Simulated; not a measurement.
## F started in the widest void in rocksalt MgS, 65 atoms, charge 0

All numbers come from an electronic-structure code (PAW, plane waves, no spin–orbit coupling) at the single k point (¼, ¼, ¼) without its symmetry partners. The atoms were relaxed with PBEsol in a fixed cell; other functionals are single points on those atoms unless said otherwise. The valence top and gap of the host come from its small cell on a dense mesh, with the band extrema sought between the mesh points, lined up by the mean potential, PBEsol gap 2.73 eV, HSE06 gap 3.83 eV.

Cell: a = 10.364 Å, b = 10.364 Å, c = 10.364 Å, α = 90.00°, β = 90.00°, γ = 90.00°.

Nearest atoms after relaxation, from the placed atom (for vacancies from the middle of the vacant sites): Mg at 2.02 Å, Mg at 2.05 Å, Mg at 2.05 Å, S at 2.29 Å, S at 2.77 Å, S at 2.77 Å, S at 2.80 Å, Mg at 3.12 Å.

Chemical potentials μ are those of reference phases of the elements at zero temperature by the same functional (the usual solids, diamond for C, grey Sn, and the molecules H2, N2, O2, F2, Cl2, Br2 and S8).

```tsv
functional	E(defect) − E(host) − Σ nμ + q·E_VBM (eV)	monopole (eV)	alignment (eV)	formation energy at E_F = VBM (eV)	moment (μB)	wall time, shared host
PBEsol	-0.68	0.00	0.00	-0.68	1.0	17 s on NVIDIA GB300 (relaxation)
```

Q: Estimate the formation energy and moment that HSE06 gives on these atoms.

A: -0.44 eV at E_F = VBM, moment 1.0 μB.

HSE06 one-electron levels near the gap (the ten most localised at most), from the host's valence top:

| level (eV) | spin | filling | atoms sharing it | element of the atom with most weight |
| --- | --- | --- | --- | --- |
| -0.28 | down | 1.00 | 30.3 | spread |
| -0.21 | up | 1.00 | 29.2 | spread |
| -0.13 | down | 1.00 | 34.7 | spread |
| -0.12 | up | 1.00 | 35.5 | spread |
| -0.06 | down | 1.00 | 22.5 | spread |
| 0.15 | up | 1.00 | 9.7 | S |
| 2.04 | down | 0.00 | 3.1 | S |

All elements are taken at their own reference at once; growth conditions shift these energies, within the limits that competing phases set.

One k point and a cell of this size can leave errors of several tenths of an eV in such numbers.
